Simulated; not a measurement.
Computed with an electronic-structure code (plane waves, PAW, 420 eV cutoff): PBE, scalar-relativistic, collinear spin, 4×8×6 k-mesh, Gaussian smearing of 0.05 eV; PAW files: the program's generated set soft_2.

A compound XSi has these computed properties.

```yaml
Space_group: Pnma (No. 62)
Conventional_cell: a = 7.988 Å, b = 3.879 Å, c = 5.762 Å, α = 90.00°, β = 90.00°, γ = 90.00°
Volume: 22.32 Å³/atom
Band_gap: zero (metallic)
Density_of_states_at_the_Fermi_level: 0.77 states/(eV·atom)
Magnetic_state: ferromagnetic
Site_spin_moments: X 7.05 μB
Spin_moment_of_the_cell: 29.08 μB
Bader_charges: X 1.21; Si -1.21 e
f_electrons_orthogonalised_atomic_orbitals: X 7.09
Formation_energy_from_the_elements_0_K_uncorrected: -0.81 eV/atom
Bulk_modulus_Birch–Murnaghan: 82 GPa
Pressure_derivative_B0′: 4.3
```

Sites: X on 4c, Si on 4c.

Q: Which element is X?
A. Eu
B. Dy
C. Sm
D. Gd

A: D. X is Gd, so the compound is GdSi.

The start was a prototype's sites filled with these elements; the Crystallography Open Database holds the compound in this structure.

Without a U the 4f levels of Gd lie too near the Fermi level, so their share of the states there, and what hangs on it, is overstated. Spin–orbit coupling, which matters for such heavy elements, is left out. The run wasn't fully tested for a lower electronic state. Site moments are of spin, integrated over atomic spheres.

Run times: 8 of the runs behind this (inputs of 8 atoms) took 2.4 to 3.1 min of wall time each (median 2.7 min), on 4 threads of Arm Neoverse V1. Launch command: `dft run input.yaml --threads 4 --pin off --max-ram 8192MiB --backend cpu --events-out ev --progress --plain --runs-dir out`. The hosts were shared, and the program was a development build.
